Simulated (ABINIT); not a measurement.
Crystal: PrN.

```
Pr N
1.0
     0.00000    2.57500    2.57500
     2.57500    0.00000    2.57500
     2.57500    2.57500    0.00000
Pr N
1 1
Direct
  0.50000 0.50000 0.50000
  0.00000 0.00000 0.00000
```

The cell comes from a database or a generator and needn't be the stable form of this composition.

Base run:

| Quantity | Value |
| --- | --- |
| Program | ABINIT 10.8.3 (patched build) |
| Functional | PBEsol |
| Potentials or basis | JTH PAW PBE v2.0 |
| Cutoff | 680 eV |
| k mesh | 6 × 6 × 6 |
| Occupations | gaussian, width 0.05 eV |
| Spin | collinear spin, ferromagnetic start |
| Starting moments | [2.0, 0.0] μB |
| Hubbard terms | Pr f U = 6 eV |

Its results: band gap on the k mesh none (metal or under the smearing width); net moment 1.94 μB per cell; site moments Pr +1.90; N -0.09 μB.

The run is repeated on the same cell with these changes: functional from PBEsol to PBE. What comes out?

Band gap on the k mesh none (metal or under the smearing width); net moment 1.70 μB per cell; site moments Pr +1.69; N -0.06 μB.

Caveats: the magnetic or orbital state may not be the lowest; spin-orbit coupling is left out, which moves the levels of the heavy elements.

Wall time of the runs with 2 atoms in the input: PBE+U single point, 1.8 min; PBEsol+U single point, 1.8 min. They ran on one thread of Arm Neoverse V1. Launch command: `abinit run.abi > log 2>&1`. This isn't a like-for-like benchmark. The hosts were shared with other jobs, which can slow a run.
